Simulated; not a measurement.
# LaCoO3 (perovskite): how the settings move a single-point run

Question: which choices in the input matter for LaCoO3 (perovskite)?

Computed with an electronic-structure code (reference: DFT PBE, spin-orbit coupling, plane waves, PAW, unless a step's input says otherwise).

## 1. Starting point

Symmetry: Pm-3m, No. 221, cubic system. Conventional cell: a = 3.838 Å, b = 3.838 Å, c = 3.838 Å, α = 90.00°, β = 90.00°, γ = 90.00°. La (site symmetry m-3m) is surrounded by 12 O at 2.71 Å. Around Co (site symmetry m-3m) lie 6 O at 1.92 Å. O (site symmetry 4/mmm) is surrounded by 2 Co at 1.92 Å and 4 La at 2.71 Å.

Structure file:

```
La Co O
1.0
     3.83756    0.00000    0.00000
     0.00000    3.83756    0.00000
     0.00000    0.00000    3.83756
La Co O
1 1 3
Direct
  0.00000 0.00000 0.00000
  0.50000 0.50000 0.50000
  0.00000 0.50000 0.50000
  0.50000 0.50000 0.00000
  0.50000 0.00000 0.50000
```

## 2. The reference run

Input file input.yaml:

```yaml
crystal:
  lattice:
    - [3.8375587548, 0.0, 0.0]
    - [0.0, 3.8375587548, 0.0]
    - [0.0, 0.0, 3.8375587548]
  atoms:
    - { symbol: La, position: [0.0, 0.0, 0.0] }
    - { symbol: Co, position: [0.5, 0.5, 0.5], spin: 1.58, spin_axis: [0.0, 0.0, 1.0] }
    - { symbol: O, position: [0.0, 0.5, 0.5] }
    - { symbol: O, position: [0.5, 0.5, 0.0] }
    - { symbol: O, position: [0.5, 0.0, 0.5] }
basis:
  ecutwfc: 420
  ecutrho_ratio: 4
kpoints:
  mp_grid: { grid: [8, 8, 8] }
hamiltonian:
  xc: pbe
scf:
  occupations: { method: gaussian, width: 0.05 }
output:
  forces: true
  stress: true
  eigenvalues: true
  populations: true
  hubbard: { sites: [{ species: La, l: f }] }
magnetization:
  noncollinear: true
  spin_orbit: true
```

Started as:

```
$ dft run input.yaml --threads 4 --pin off --max-ram 8192MiB --backend cpu --events-out ev --progress --plain --runs-dir out
```

The main lines of its log:

```text
[...]
Basis set: ecut = 420 eV, 1141 PW (Γ), exchange–correlation on 54×54×54 points (8 copies of the dense FFT grid, shifted against one another)
[...]
Magnetic group: BNS 123.345 (UNI 1005), of the structure as read, at distance tolerance 3.8e-5 Å
k-points: 75 of 512 (time reversal used)
[...]
SCF iter   1: F=—  HF=-13088.757313 eV  |F-HF|=—  |Δ(HF+E_count)|=         —  Δρ=1.79e-1  dr2=1.34e1  dr2_m=9.10e-1  ethr=3.10e-3  |M|=8.18e-1 ∫|m|=9.11e-1 μB  |m|>n=0.0e0 m-floor=0.0e0 τ_xc=0.0e0 mc-row=0.0e0  β_m=0.30  ⟨swp⟩=3.9  Hψ=18722  notcnv=0
preconditioner: auto → Kerker (q_TF=auto, 2.636 Å⁻¹)  [metal: Δε(μ)=0.002 eV  Ē_g=9.348 eV  σ=0.050 eV  W_gap=0.02  n_scr=18 (ndim 8)  ℏωp=29.6 eV  f_vac=0.000  D(μ)=4.90/eV (n_scr^D=56)]
[...]
SCF iter   2: F=—  HF=-13087.736501 eV  |F-HF|=—  |Δ(HF+E_count)|=    1.02e0  Δρ=9.27e-2  dr2=2.18e0  dr2_m=1.57e-2  ethr=3.10e-3  |M|=1.28e0 ∫|m|=1.34e0 μB  |m|>n=0.0e0 m-floor=0.0e0 τ_xc=2.3e-4 mc-row=0.0e0  β_m=1.00  ⟨swp⟩=3.2  Hψ=9360  notcnv=0  defer=165
[...]
SCF iter  16: F=—  HF=-13087.621704 eV  |F-HF|=—  |Δ(HF+E_count)|=   2.75e-7  Δρ=1.69e-5  dr2=9.79e-8  dr2_m=3.65e-8  ethr=2.17e-10  |M|=1.64e0 ∫|m|=1.71e0 μB  |m|>n=0.0e0 m-floor=0.0e0 τ_xc=9.1e-4 mc-row=0.0e0  β_m=0.97  ⟨swp⟩=13.5  Hψ=21312  notcnv=0
SCF iter  17: F=-13087.621704 eV  HF=-13087.621704 eV  |F-HF|=6.37e-11  |Δ(HF+E_count)|=   2.61e-8  Δρ=8.23e-6  dr2=2.20e-9  dr2_m=9.82e-9  ethr=2.13e-10  |M|=1.64e0 ∫|m|=1.71e0 μB  |m|>n=0.0e0 m-floor=0.0e0 τ_xc=8.9e-4 mc-row=0.0e0  ⟨swp⟩=4.2  Hψ=13860  notcn
[...]
SCF converged after 17 iterations
Magnetization: |M| = 1.6368 μB,  M = (-0.0000, +0.0000, +1.6368) μB
[...]
Free energy (F): -13087.621704 eV
[...]
E sigma→0 (E₀):  -13087.618575 eV
[...]
Fermi energy:    13.857364 eV
[...]
  P = ⅓ Tr σ = -0.0004 GPa (-0.004 kbar)
[...]
```

Wall time 12 s (4 threads of AMD EPYC 9R45 (Zen 5), shared host); peak memory 1 GiB.

## 3. A run with other settings

Input file input.yaml:

```yaml
crystal:
  lattice:
    - [3.8375587548, 0.0, 0.0]
    - [0.0, 3.8375587548, 0.0]
    - [0.0, 0.0, 3.8375587548]
  atoms:
    - { symbol: La, position: [0.0, 0.0, 0.0] }
    - { symbol: Co, position: [0.5, 0.5, 0.5], spin: 4.0, spin_axis: [0.0, 0.0, 1.0] }
    - { symbol: O, position: [0.0, 0.5, 0.5] }
    - { symbol: O, position: [0.5, 0.5, 0.0] }
    - { symbol: O, position: [0.5, 0.0, 0.5] }
basis:
  ecutwfc: 420
  ecutrho_ratio: 4
kpoints:
  mp_grid: { grid: [8, 8, 8] }
hamiltonian:
  xc: pbe
scf:
  occupations: { method: cold, width: 0.001 }
  convergence: { dr2_threshold: 0.0001 }
output:
  forces: true
  stress: true
  write_density: true
  write_potential: true
  elf: true
  volumetric_format: npy
magnetization:
  noncollinear: true
  spin_orbit: true
```

Started as:

```
$ dft run input.yaml --threads 4 --pin off --max-ram 8192MiB --backend cpu --events-out ev --progress --plain --runs-dir out
```

Output, cut to the lines that bear on the results:

```text
Warning: scf.convergence.dr2_threshold = 1e-4 eV is looser than this run's default, which is 1e-7 eV or tighter. The error in the forces grows as the threshold's square root, so leave the key out unless less accurate forces are enough
Warning: output.stress: scf.convergence.dr2_threshold = 1e-4 eV is looser than the 5e-10 eV advised for a printed stress (1e-10 eV for each atom of the cell: 5). What an SCF threshold leaves in a stress goes as its square root, and in the free energy as the threshold itself, and one [...]
Warning: RAYON_NUM_THREADS=4 ignored (pool sized by the plan → 4); use --threads N
[...]
Pseudopotentials: kind: paw_fr
Pseudopotential: La, paw_fr, valence charge 11, recommended cutoff 420 eV (normal), La.paw#standard-fr
Pseudopotential: Co, paw_fr, valence charge 17, recommended cutoff 420 eV (normal), Co.paw#standard-fr
Pseudopotential: O, paw_fr, valence charge 6, recommended cutoff 420 eV (normal), O.paw#standard-fr
Functional definition: PBE
[...]
Crystal: 5 atoms, lattice volume = 56.515 Å³
Basis set: ecut = 420 eV, 1141 PW (Γ), exchange–correlation on 54×54×54 points (8 copies of the dense FFT grid, shifted against one another)
Bands: 56, of which v1, the nominal top of the filled ones, is band 46 counted from 1 (45 counted from 0)
Symmetry: 8 space group operations + 8 with time reversal
Magnetic group: BNS 123.345 (UNI 1005), of the structure as read, at distance tolerance 3.8e-5 Å
k-points: 75 of 512 (time reversal used)
Projection manifold: j_resolved (fully-relativistic pseudo-atomic orbitals)
[...]
Starting moments: Σ|m| = 4 μB on 1 of 5 sites
[...]
spin-set hold released at iteration 8 (site moments contracting): the magnetisation degrees of freedom join the quasi-Newton model from the next iteration; the mixer history was flushed
[...]
SCF iter  15: F=-13087.618796 eV  HF=-13087.618797 eV  |F-HF|=8.78e-7  |Δ(HF+E_count)|=   5.50e-6  S|Δr|=    0.00e0  Δρ=7.57e-5  dr2=1.87e-6  dr2_m=1.16e-6  ethr=1.44e-8  |M|=1.64e0 ∫|m|=1.71e0 μB  |m|>n=0.0e0 m-floor=0.0e0 τ_xc=7.8e-4 mc-row=0.0e0  ⟨swp⟩=12.2  Hψ=40708  notcnv=0
[...]
SCF converged after 15 iterations
Stability not checked: this state was not tested for a lower state beside it, because cold or Methfessel-Paxton smearing, or corrected tetrahedra, fill the levels in a way that the test cannot read (fill_not_monotonic; see scf.lower_state_search)
Magnetization: |M| = 1.6371 μB,  M = (+0.0000, -0.0000, +1.6371) μB
Absolute magnetization: 1.7115 μB (∫|m|, with the PAW one-centre terms)
  site 0: m = (+0.0000, -0.0000, -0.0002) μB, |m| = 0.0002 μB  (R = 1.12 Å)
  site 1: m = (-0.0000, -0.0000, +1.4041) μB, |m| = 1.4041 μB  (R = 0.79 Å)
  site 2: m = (+0.0000, -0.0000, +0.0416) μB, |m| = 0.0416 μB  (R = 0.79 Å)
  site 3: m = (+0.0000, +0.0000, +0.0396) μB, |m| = 0.0396 μB  (R = 0.79 Å)
  site 4: m = (+0.0000, +0.0000, +0.0416) μB, |m| = 0.0416 μB  (R = 0.79 Å)
Free energy (F): -13087.618796 eV
[...]
E sigma→0 (E₀):  -13087.618795 eV
Entropy (-TS):   -0.000001 eV (-0.000 meV/atom)
Fermi energy:    13.860199 eV
[...]
--- Forces (eV/Å), atoms counted from 1 ---
  atom   1  La    -0.00000000     0.00000000     0.00000000
  atom   2  Co     0.00000000    -0.00000000     0.00000000
  atom   3  O      0.00000000     0.00000000     0.00000000
  atom   4  O      0.00000000    -0.00000000     0.00000000
  atom   5  O     -0.00000000     0.00000000     0.00000000
[...]
--- Stress (GPa, compression-positive) ---
       -0.076569       0.000000       0.000000
        0.000000      -0.076569       0.000000
        0.000000       0.000000       0.075931
  P = ⅓ Tr σ = -0.0257 GPa (-0.257 kbar)
--- Band table (eV; the first three rows and the last of 75) ---
[...]
```

Wall time 13 s (4 threads of AMD EPYC 9R45 (Zen 5), shared host); peak memory 1 GiB.

## 4. A look at that input

The program finished normally, with warnings (force scf threshold loose, stress scf threshold loose). Its log warns: «scf.convergence.dr2_threshold = 1e-4 eV is looser than this run's default, which is 1e-7 eV or tighter. The error in the forces grows as the threshold's square root ...»

Look at the input: scf.convergence.dr2_threshold is 0.0001. The threshold is looser than the default, so the loop may stop short of self-consistency.

To undo it: delete scf.convergence.dr2_threshold (the default then holds).

Changing the smearing and convergence setting hardly moves the energy: 0.0 meV/atom.

## 5. Changed: ecutwfc 800 eV, occupations.width 0.001, n_extra_bands 8

Input file input.yaml:

```yaml
crystal:
  lattice:
    - [3.8375587548, 0.0, 0.0]
    - [0.0, 3.8375587548, 0.0]
    - [0.0, 0.0, 3.8375587548]
  atoms:
    - { symbol: La, position: [0.0, 0.0, 0.0] }
    - { symbol: Co, position: [0.5, 0.5, 0.5], spin: 4.0, spin_axis: [0.0, 0.0, 1.0] }
    - { symbol: O, position: [0.0, 0.5, 0.5] }
    - { symbol: O, position: [0.5, 0.5, 0.0] }
    - { symbol: O, position: [0.5, 0.0, 0.5] }
basis:
  ecutwfc: "800 eV"
  ecutrho_ratio: 4
kpoints:
  mp_grid: { grid: [8, 8, 8] }
hamiltonian:
  xc: pbe
scf:
  occupations: { method: gaussian, width: 0.001 }
  n_extra_bands: 8
output:
  forces: true
  stress: true
magnetization:
  noncollinear: true
  spin_orbit: true
```

Started as:

```
$ dft run input.yaml --threads 4 --pin off --max-ram 8192MiB --backend cpu --events-out ev --progress --plain --runs-dir out
```

Output, cut to the lines that bear on the results:

```text
Warning: output.stress: scf.convergence.dr2_threshold = 1e-7 eV (the SCF's general default) is looser than the 5e-10 eV advised for a printed stress (1e-10 eV for each atom of the cell: 5). What an SCF threshold leaves in a stress goes as its square root, and in the free energy as the [...]
Warning: RAYON_NUM_THREADS=4 ignored (pool sized by the plan → 4); use --threads N
scf.n_extra_bands = 8 over 46 filled bands (N_el = 46.0): the run solves 54 bands
[...]
Pseudopotentials: kind: paw_fr
Pseudopotential: La, paw_fr, valence charge 11, recommended cutoff 420 eV (normal), La.paw#standard-fr
Pseudopotential: Co, paw_fr, valence charge 17, recommended cutoff 420 eV (normal), Co.paw#standard-fr
Pseudopotential: O, paw_fr, valence charge 6, recommended cutoff 420 eV (normal), O.paw#standard-fr
Functional definition: PBE
[...]
Crystal: 5 atoms, lattice volume = 56.515 Å³
Basis set: ecut = 800 eV, 2945 PW (Γ), exchange–correlation on 72×72×72 points (8 copies of the dense FFT grid, shifted against one another)
[...]
SCF converged after 18 iterations
Magnetization: |M| = 1.6371 μB,  M = (-0.0000, +0.0000, +1.6371) μB
Absolute magnetization: 1.7107 μB (∫|m|, with the PAW one-centre terms)
  site 0: m = (+0.0000, +0.0000, -0.0002) μB, |m| = 0.0002 μB  (R = 1.12 Å)
  site 1: m = (+0.0000, +0.0000, +1.4045) μB, |m| = 1.4045 μB  (R = 0.79 Å)
  site 2: m = (-0.0000, +0.0000, +0.0414) μB, |m| = 0.0414 μB  (R = 0.79 Å)
  site 3: m = (+0.0000, +0.0000, +0.0395) μB, |m| = 0.0395 μB  (R = 0.79 Å)
  site 4: m = (+0.0000, -0.0000, +0.0414) μB, |m| = 0.0414 μB  (R = 0.79 Å)
Free energy (F): -13087.643892 eV
[...]
E sigma→0 (E₀):  -13087.643890 eV
Entropy (-TS):   -0.000002 eV (-0.000 meV/atom)
Fermi energy:    13.859237 eV
[...]
--- Forces (eV/Å), atoms counted from 1 ---
  atom   1  La    -0.00000000     0.00000000     0.00000000
  atom   2  Co     0.00000000    -0.00000000     0.00000000
  atom   3  O      0.00000000     0.00000000     0.00000000
  atom   4  O      0.00000000    -0.00000000     0.00000000
  atom   5  O     -0.00000000    -0.00000000     0.00000000
[...]
--- Stress (GPa, compression-positive) ---
       -0.076082       0.000000       0.000000
        0.000000      -0.076082       0.000000
        0.000000       0.000000       0.074678
  P = ⅓ Tr σ = -0.0258 GPa (-0.258 kbar)
```

Wall time 22 s (4 threads of AMD EPYC 9R45 (Zen 5), shared host); peak memory 1.7 GiB.

Changing the cutoff, smearing and band count moves the energy by -5.1 meV/atom (σ→0 values). More than one kind of setting changed, and this run alone doesn't tell their shares apart.

[end of part 1 of 2]
